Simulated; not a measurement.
**Is this Ag₂WS₄ structure a true minimum?**

It was reached by relaxing an invented guess, and it needn't be the stable form of this composition.

These are results of DFT PBE, scalar-relativistic, plane waves, PAW, not measurements. Cutoff 420 eV; k points 10×10×10 on the computed 7-atom cell (Γ-centred); Gaussian smearing, width 0.02 eV; no spin polarisation.

The cell below (7 atoms, space group I-42m (No. 121)) is relaxed within its symmetry.

```yaml
crystal:
  lattice:
    - [-2.96711, 2.96711, 5.29644]
    - [2.96711, -2.96711, 5.29644]
    - [2.96711, 2.96711, -5.29644]
  atoms:
    - { symbol: Ag, position: [0.25000, 0.75000, 0.50000] }
    - { symbol: Ag, position: [0.75000, 0.25000, 0.50000] }
    - { symbol: W, position: [0.00000, 0.00000, 0.00000] }
    - { symbol: S, position: [0.33618, 0.89457, 0.00000] }
    - { symbol: S, position: [0.89457, 0.33618, 0.00000] }
    - { symbol: S, position: [0.10543, 0.10543, 0.44161] }
    - { symbol: S, position: [0.66382, 0.66382, 0.55839] }
```

For the test it was strained at random (σ = 1.5 % a component), the atoms were moved at random (σ = 0.05 Å), and all was relaxed again on a coarse 4×4×4 mesh (in the run’s order of axes) with 0.10 eV smearing, with no symmetry imposed.

These runs have no spin–orbit coupling, which can matter for W.

Problem. Is the structure stable against such a distortion?

Solution. It returns, within 1 meV/atom of the unmoved cell on that mesh and with the same symmetry when read at 0.1 Å (P1 at 0.01 Å, so small strains and shifts remain). So it is stable against the distortions that fit this cell and that this random move excites. Modes that don't fit the cell aren't tested.

Wall-clock times with 7 atoms in the input, where recorded: PBE single point, 8.4 s; PBE cell relaxation (2 runs), 1.9 to 6.3 min each. They ran on one thread of Intel Xeon Platinum 8259CL (Skylake/Cascade Lake). Launch command: `dft run input.yaml --threads 1 --pin off --max-ram 2560MiB --backend cpu --events-out ev --progress --plain --runs-dir out`. This isn't a like-for-like benchmark. The hosts were shared with other jobs. The program was a development build.
